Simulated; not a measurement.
## Structures of BaTa: which is lowest?

Plane-wave DFT with scalar-relativistic PAW potentials, cutoff 420 eV, Γ-centred meshes chosen by cell and gap, Gaussian smearing with energies taken to zero width. Every cell was relaxed (cell and atoms) in a run of its own, within the symmetry of its start. Functional: PBE.

Relaxed structures (starts from databases or built by putting these elements on another compound's sites):
A. P4/mmm, 2 atoms in the computed cell, a = 3.072 Å, c = 5.746 Å; sites (symmetry × multiplicity) Ba 4/mmm × 1, Ta 4/mmm × 1; start: built
B. Pnma, 8 atoms in the computed cell, a = 9.886 Å, b = 4.167 Å, c = 7.083 Å; sites (symmetry × multiplicity) Ba .m. × 4, Ta .m. × 4; start: built
C. R-3m, 2 atoms in the computed cell, a = 3.224 Å, c = 17.993 Å; sites (symmetry × multiplicity) Ba -3m × 3, Ta -3m × 3; start: built

**Question.** Rank them by energy. Could pressure change the order?

**Answer.**
| structure | group | E − E(lowest) (meV/atom) | V (Å³/atom) | gap on mesh (eV) |
| --- | --- | --- | --- | --- |
| B | Pnma | 0.0 | 36.47 | 0.00 |
| A | P4/mmm | 229 | 27.12 | 0.00 |
| C | R-3m | 276 | 27.00 | 0.00 |

B is lowest, 229 meV/atom under A. A is denser by 9.35 Å³/atom, so pressure favours it: ΔE/ΔV, with ΔE in eV and 1 eV/Å³ = 160.2 GPa, gives about 3.9 GPa for equal enthalpy if both cells were rigid, a rough figure since the two compress differently. Other structures may lie lower than all of these, and vibrations aren't counted.

Spin-orbit coupling is left out, which matters for the bands of heavy elements.

Run times: 3 timed runs behind this (PBE cell relaxation; inputs of 2 to 8 atoms) took 84 s to 2.9 min of wall time each, on one thread of Intel Xeon 6975P-C (Granite Rapids). Launch command: `dft run input.yaml --threads 1 --pin off --max-ram 2560MiB --backend cpu --events-out ev --progress --plain --runs-dir out`. The hosts were shared with other jobs. The program was a development build.
